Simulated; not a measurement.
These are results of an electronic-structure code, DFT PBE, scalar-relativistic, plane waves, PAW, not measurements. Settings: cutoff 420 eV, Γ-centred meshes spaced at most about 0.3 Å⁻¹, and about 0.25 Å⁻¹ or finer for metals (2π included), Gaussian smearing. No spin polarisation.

All energies are static (0 K, no zero-point motion).

Two relaxed structures of HfZrSe3:

A.

```
CELL_PARAMETERS angstrom
3.84159 0.00000 0.00000
-1.92080 3.32692 0.00000
0.00000 0.00000 10.02130
ATOMIC_POSITIONS crystal
Zr 0.33333 0.66667 0.48249
Hf 0.00000 0.00000 0.16961
Se 0.33333 0.66667 0.01722
Se 0.66667 0.33333 0.32346
Se 0.00000 0.00000 0.63723
```

B.

```
CELL_PARAMETERS angstrom
3.24179 1.87165 6.47881
-3.24179 1.87165 6.47881
0.00000 -3.74330 6.47881
ATOMIC_POSITIONS crystal
Zr 0.00000 0.00000 0.00000
Zr 0.50000 0.50000 0.50000
Hf 0.33586 0.33586 0.33586
Hf 0.66414 0.66414 0.66414
Se 0.24309 0.57848 0.92298
Se 0.92298 0.24309 0.57848
Se 0.57848 0.92298 0.24309
Se 0.75691 0.42152 0.07702
Se 0.07702 0.75691 0.42152
Se 0.42152 0.07702 0.75691
```

**Question.** Which would you expect to be lower, and how large is the difference?

**Answer.** B is lower, by 97 meV/atom. A has space group P3m1 (No. 156), 25.6 Å³/atom and no gap on its mesh; B has space group R-3 (No. 148), 23.6 Å³/atom and no gap. In A, around Zr lie 6 Se at 2.71–2.73 Å, 3 Hf at 3.84 Å and 6 Zr at 3.84 Å; Hf has 6 Se at 2.69–2.70 Å, 3 Zr at 3.84 Å and 6 Hf at 3.84 Å; Se on its first site is surrounded by 3 Hf at 2.69 Å; 2 more sites not described. In B, Zr on its first site is surrounded by 6 Se at 2.72 Å and 6 Hf at 3.74 Å; Hf is surrounded by 6 Se at 2.72–2.73 Å, 1 Zr at 3.19 Å, 3 Zr at 3.74 Å and 3 Hf at 3.74 Å; around Se lie 2 Zr at 2.71–2.72 Å and 2 Hf at 2.72–2.73 Å; 1 more site not described. Both come from invented guesses.

Weakly bound directions are ill-defined at this level, which has no dispersion term (P3m1), and this can change margins and order among such cells. Spin–orbit coupling, which can matter for Hf, is left out. Cells relaxed within their symmetry can be saddle points.
